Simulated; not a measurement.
Input

```yaml
crystal:
  lattice:
    - [0.0, 1.9739140103, 1.9739140103]
    - [1.9739140103, 0.0, 1.9739140103]
    - [1.9739140103, 1.9739140103, 0.0]
  atoms:
    - { symbol: Al, position: [0.0, 0.0, 0.0] }
hamiltonian:
  xc: revpbe
  pseudopotentials:
    kind: paw
    paw:
      Al: "pseudopotentials/Al.paw"
basis:
  ecutwfc: 420
  fft_grid_basis: typed
kpoints:
  mp_grid: { grid: [22, 22, 22], shift: [0, 0, 0] }
magnetization:
  spin_polarized: false
scf:
  occupations: { method: fermi_dirac, width: 0.1 }
output:
  stress: true
```

Output

```
Engine: dft, x86_64-unknown-linux-gnu
Pseudopotentials: kind: paw
Pseudopotential: Al, paw, valence charge 3, recommended cutoff 420 eV (normal) 
Functional definition: revPBE
  parameter kappa = 1.245
  parameter beta = 0.06672455060314922
  exchange = pbe_x(kappa = kappa, mu = beta*pi^2/3)
  correlation = pbe_c(beta = beta)
Crystal: 1 atoms, lattice volume = 15.382 Å³
Basis set: ecut = 420 eV, 307 PW (Γ)
Bands: 6, of which v1, the nominal top of the filled ones, is band 2 counted from 1 (1 counted from 0)
Symmetry: 48 space group operations
Space group: Fm-3m (ITA 225), of the structure as read, at distance tolerance 2.5e-5 Å
k-points: 328 of 10648
Non-local potential: Al, projectors of the file, l = 0: 2, l = 1: 2, l = 2: 1
PAW form: soft (Blöchl's): semilocal exchange-correlation on the pseudo side does not see the compensation charge
PAW frozen core: Al, regenerated for the run's functional, and the local potential with it (the file was generated under x = pbe(κ = 0.804, μ = 0.2195149727645171), c = pbe(β = 0.06672455060314922))
PAW one-centre angular grid: Al, 110 points (default); XC on 64 Gauss nodes
Initial density: superposition of atomic densities (neutral atoms: chi_scale 0, normalization atom), corrected by the library's trained network
Initial wavefunctions: pseudopotential atomic-orbital guess
Functional: x = revpbe(κ = 1.245, μ = 0.2195149727645171), c = pbe(β = 0.06672455060314922)
SCF iter   1: F=—  HF=-539.599068 eV  |F-HF|=—  |Δ(HF+E_count)|=         —  Δρ=1.30e-3  dr2=1.97e-4  ethr=1.77e-3  ⟨swp⟩=4.8  Hψ=16739  notcnv=0
SCF iter   2: F=—  HF=-539.599066 eV  |F-HF|=—  |Δ(HF+E_count)|=   1.46e-6  Δρ=6.35e-4  dr2=4.62e-5  ethr=6.56e-6  ⟨swp⟩=1.3  Hψ=4692  notcnv=0
SCF iter   3: F=—  HF=-539.599073 eV  |F-HF|=—  |Δ(HF+E_count)|=   7.03e-6  Δρ=1.98e-5  dr2=5.57e-8  ethr=1.54e-6  ⟨swp⟩=1.2  Hψ=1941  notcnv=0
iter 4 did not close the SCF: its close was put off for the readings that it lacked (scf_convergence_deferred on its scf_iter line)
SCF iter   4: F=-539.599073 eV  HF=-539.599073 eV  |F-HF|=1.26e-9  |Δ(HF+E_count)|=   1.39e-8  Δρ=4.99e-6  dr2=2.57e-9  ethr=1.86e-9  ⟨swp⟩=2.1  Hψ=2300  notcnv=0
iter 5 did not close the SCF: its close was put off for the readings that it lacked (scf_convergence_deferred on its scf_iter line)
SCF iter   5: F=-539.599073 eV  HF=-539.599073 eV  |F-HF|=5.68e-13  |Δ(HF+E_count)|=   1.33e-9  Δρ=1.59e-7  dr2=2.67e-12  ethr=8.56e-11  ⟨swp⟩=1.3  Hψ=1974  notcnv=0
SCF iter   6: F=-539.599073 eV  HF=-539.599073 eV  |F-HF|=0.00e0  |Δ(HF+E_count)|=  3.64e-12  Δρ=2.05e-8  dr2=2.69e-14  ethr=1.00e-12  ⟨swp⟩=1.0  Hψ=4843  notcnv=0
SCF 1 converged in 6 iterations: F = -539.599073 eV  dr2 = 2.69e-14
SCF converged after 6 iterations
Free energy (F): -539.599073 eV
Harris-Foulkes:  -539.599073 eV  (|F-HF|=0.00e0)
Internal energy: -539.587156 eV  (E = F + TS)
E sigma→0 (E₀):  -539.593114 eV
Entropy (-TS):   -0.011917 eV (-11.917 meV/atom)
Fermi energy:    8.765014 eV
--- Per-component energies (eV) ---
  E_band       = 12.457274
  E_kinetic    = 23.898698
  E_local      = 11.192966  (includes V_loc(G=0)·N_el)
  E_nonlocal   = 10.177069
  E_hartree    = 0.126180
  E_xc         = -40.278641
  E_vxc        = -29.496151  (∫ρ·V_xc dr)
  E_paw        = -469.434584  (= ΣΔE_a)
  E_vpaw       = -3.567667  (= ΣTr[D̂ρ^β])
  E_aug_tail   = -0.000001  (compensation charges beyond the density's cutoff)
  E_ewald      = -75.254481
  E_core_change = -0.014361  (= ΣΔE_core)
  E_smearing   = -0.011917  (= −TS)
  E_closure    = 0.000000  (closes the sum)
  Σ components = -539.599073   (vs F -539.599073, Δ=0.00e0)
--- Stress (GPa, compression-positive) ---
        7.776946       0.000000       0.000000
        0.000000       7.776946       0.000000
        0.000000      -0.000000       7.776946
  P = ⅓ Tr σ = 7.7769 GPa (77.769 kbar)
```

Cost: the revPBE equation of state behind this needed 2.2 s on one thread (processor not recorded). The program was a development build.
